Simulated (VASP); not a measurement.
# GaAs: relaxed cell and band gap, by functional

GaAs, F-43m (no. 216), 2 atoms in the cell.

| Functional | Volume (Å³/atom) | Change from the starting volume (fraction) | Gap, path and mesh (eV) |
|---|---|---|---|
| SCAN | 22.70 | 0.005 | 0.69 |
| rSCAN | 22.79 | 0.009 | 0.89 |
| r2SCAN | 22.76 | 0.008 | 0.93 |
| MS-PBEl | 23.27 | 0.030 | 0.55 |
| MS-RPBEl | 23.39 | 0.035 | 0.49 |

## Input of the first row

INCAR.step1:
```
SYSTEM = GaAs
ALGO = Normal
EDIFF = 1E-5
ENCUT = 600
GGA = PE
GGA_COMPAT = .FALSE.
ISIF = 2
ISMEAR = 0
KPAR = 2
LASPH = .TRUE.
LCHARG = .FALSE.
LREAL = .FALSE.
LWAVE = .TRUE.
NELM = 150
PREC = Accurate
SIGMA = 0.02
```

INCAR.step2:
```
SYSTEM = GaAs
ALGO = Normal
EDIFF = 1E-7
EDIFFG = -0.005
ENCUT = 600
GGA_COMPAT = .FALSE.
IBRION = 2
ISIF = 3
ISMEAR = 0
ISTART = 1
KPAR = 2
LASPH = .TRUE.
LCHARG = .FALSE.
LMIXTAU = .TRUE.
LREAL = .FALSE.
LWAVE = .FALSE.
METAGGA = SCAN
NELM = 150
NSW = 60
PREC = Accurate
SIGMA = 0.02
```

INCAR.step3, as INCAR.step2 but for:
```
- ISTART = 1
- NSW = 60
+ NSW = 40
```

INCAR.step4, as INCAR.step3 but for:
```
- EDIFFG = -0.005
- IBRION = 2
- ISIF = 3
- NSW = 40
+ ISIF = 2
+ NBANDS = 16
```

KPOINTS:
```
k-points
0
Gamma
  6 6 6
```

KPOINTS_OPT:
```
path GXWKGLUWLK,UX
8
line-mode
reciprocal
 0.0000000000  0.0000000000  0.0000000000  G
 0.5000000000  0.0000000000  0.5000000000  X

 0.5000000000  0.0000000000  0.5000000000  X
 0.5000000000  0.2500000000  0.7500000000  W

 0.5000000000  0.2500000000  0.7500000000  W
 0.3750000000  0.3750000000  0.7500000000  K

 0.3750000000  0.3750000000  0.7500000000  K
 0.0000000000  0.0000000000  0.0000000000  G

 0.0000000000  0.0000000000  0.0000000000  G
 0.5000000000  0.5000000000  0.5000000000  L

 0.5000000000  0.5000000000  0.5000000000  L
 0.6250000000  0.2500000000  0.6250000000  U

 0.6250000000  0.2500000000  0.6250000000  U
 0.5000000000  0.2500000000  0.7500000000  W

 0.5000000000  0.2500000000  0.7500000000  W
 0.5000000000  0.5000000000  0.5000000000  L

 0.5000000000  0.5000000000  0.5000000000  L
 0.3750000000  0.3750000000  0.7500000000  K

 0.6250000000  0.2500000000  0.6250000000  U
 0.5000000000  0.0000000000  0.5000000000  X
```

POSCAR.step1:
```
GaAs
1.0
    0.0000000000      2.8268500000      2.8268500000
    2.8268500000      0.0000000000      2.8268500000
    2.8268500000      2.8268500000      0.0000000000
As Ga
1 1
Direct
    0.7500000000      0.7500000000      0.7500000000
    0.0000000000      0.0000000000      0.0000000000
```

Commands (each step's output is kept before the next begins):
```
cat potpaw_PBE.64/As/POTCAR potpaw_PBE.64/Ga_d/POTCAR > POTCAR
cp INCAR.step1 INCAR
cp POSCAR.step1 POSCAR
mpirun -np 2 vasp_std > vasp.out
cp INCAR.step2 INCAR
mpirun -np 2 vasp_std > vasp.out
cp CONTCAR POSCAR
rm WAVECAR CHG
cp INCAR.step3 INCAR
mpirun -np 2 vasp_std > vasp.out
cp CONTCAR POSCAR
rm WAVECAR CHG
cp INCAR.step4 INCAR
mpirun -np 2 vasp_std > vasp.out
```

Changes of the last row against the first:
```
(steps 2 and 3 and 4)
- METAGGA = SCAN
+ METAGGA = MSRPBEL
```

VASP 6.6.1 took 232 s on 2 cores (Intel Xeon Platinum 8259CL @ 2.50GHz (Skylake/Cascade Lake)), a shared host.
